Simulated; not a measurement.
Method: DFT PBE, scalar-relativistic, plane waves, PAW. All cells share a 420 eV cutoff and Γ-centred k meshes spaced at most about 0.3 Å⁻¹ (about 0.25 or finer for metals, 2π included). Collinear spin in cells that started with moments and kept them past the coarse steps, no spin elsewhere.

These are static total energies at zero pressure.

Two relaxed structures of VMoSe4:

A. (no spin)

```
V Mo Se
1.0
     5.75044    0.00000    0.00000
     0.00000    3.31476    0.00000
    -0.03914    0.00000    7.34619
V Mo Se
1 1 4
Cartesian
  0.0000 0.0000 0.0000
  2.8752 1.6574 0.0000
  1.8319 0.0000 5.6909
  4.7942 1.6574 5.7210
  0.9171 1.6574 1.6251
  3.8794 0.0000 1.6553
```

B. (site moments V -0.9 μB)

```
V Mo Se
1.0
     3.32964    0.00000    0.00000
    -1.66482    2.88355    0.00000
     0.00000    0.00000   15.09781
V Mo Se
1 1 4
Direct
  0.00000 0.00000 0.50000
  0.00000 0.00000 0.00000
  0.33333 0.66667 0.11034
  0.66667 0.33333 0.39396
  0.66667 0.33333 0.60604
  0.33333 0.66667 0.88966
```

Problem. Which is lower in energy, and by how much?

Solution. B is lower, by 123 meV/atom. A has space group P2/m (No. 10), 23.3 Å³/atom and no gap on its mesh; B has space group P-6m2 (No. 187), 24.2 Å³/atom and a gap of 0.12 eV. Their magnetic states differ too, which can make part of the margin. In A, V has 6 Se at 2.50 Å, 2 V at 3.31 Å and 4 Mo at 3.32 Å; around Mo lie 6 Se at 2.54–2.55 Å, 2 Mo at 3.31 Å and 4 V at 3.32 Å; Se on its first site has 1 V at 2.50 Å and 2 Mo at 2.55 Å; 1 more site not described. In B, around V lie 6 Se at 2.50 Å; Mo has 6 Se at 2.54 Å; Se on its first site has 3 Mo at 2.54 Å; 1 more site not described. Both come from invented guesses.

No dispersion correction is applied, so the spacing and binding between layers, chains or molecules are poorly described (P2/m, P-6m2), and this can change margins and order among such cells. Kohn–Sham gaps at this level usually fall short of measured ones. In P2/m an odd number of electrons in the primitive cell allows no gap without spin; a larger cell or a magnetic state could open one. No Hubbard U is applied to the 3d shell of V. Another magnetic order may lie lower. Trial moments died out on the coarse mesh in P2/m; another magnetic start might hold. Cells relaxed within their symmetry can be saddle points.

Wall-clock times with 6 atoms in the input, where recorded: PBE single point, 48 s; PBE cell relaxation (2 runs), 2.1 to 7.2 min each. They ran on one thread of Intel Xeon 6975P-C (Granite Rapids). Launch command: `dft run input.yaml --threads 1 --pin off --max-ram 2560MiB --backend cpu --events-out ev --progress --plain --runs-dir out`. The times give a sense of scale, and aren't a controlled comparison. The hosts were shared with other jobs. The program was a development build.
